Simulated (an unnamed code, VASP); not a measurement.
BaO in VASP and in the unnamed code

```xyz
2
Lattice="-0.1047 2.7504 2.7504 2.7504 -0.1047 2.7504 2.7504 2.7504 -0.1047" Properties=species:S:1:pos:R:3 pbc="T T T"
Ba    0.0000    0.0000    0.0000
O     2.6980    2.6980    2.6980
```

Change from the starting cell: epitaxial_111 strain +3.0%.

Alike in both runs: task single point; functional PBE; k mesh 8 × 8 × 8; occupations fermi-dirac, width 0.02 eV; no spin polarisation.

```csv
,VASP,unnamed code
version,VASP 6.6.1,unnamed code
potentials or method,"VASP PAW PBE potentials, release 64 (Ba_sv, O)","plane waves, PAW"
plane-wave cutoff (eV),520,420
valence electrons in the cell,16,16
```

```csv
,VASP,unnamed code,unnamed code less VASP
gap on the k mesh at the Fermi level (eV),2.08,2.15,+0.067
pressure (GPa),0.3,-1.2,-1.48
largest component of the traceless stress (GPa),1.22,1.21,-0.009
```

Caveats: spin-orbit coupling is left out, which moves the levels of the heavy elements. A k mesh can miss the band edges.
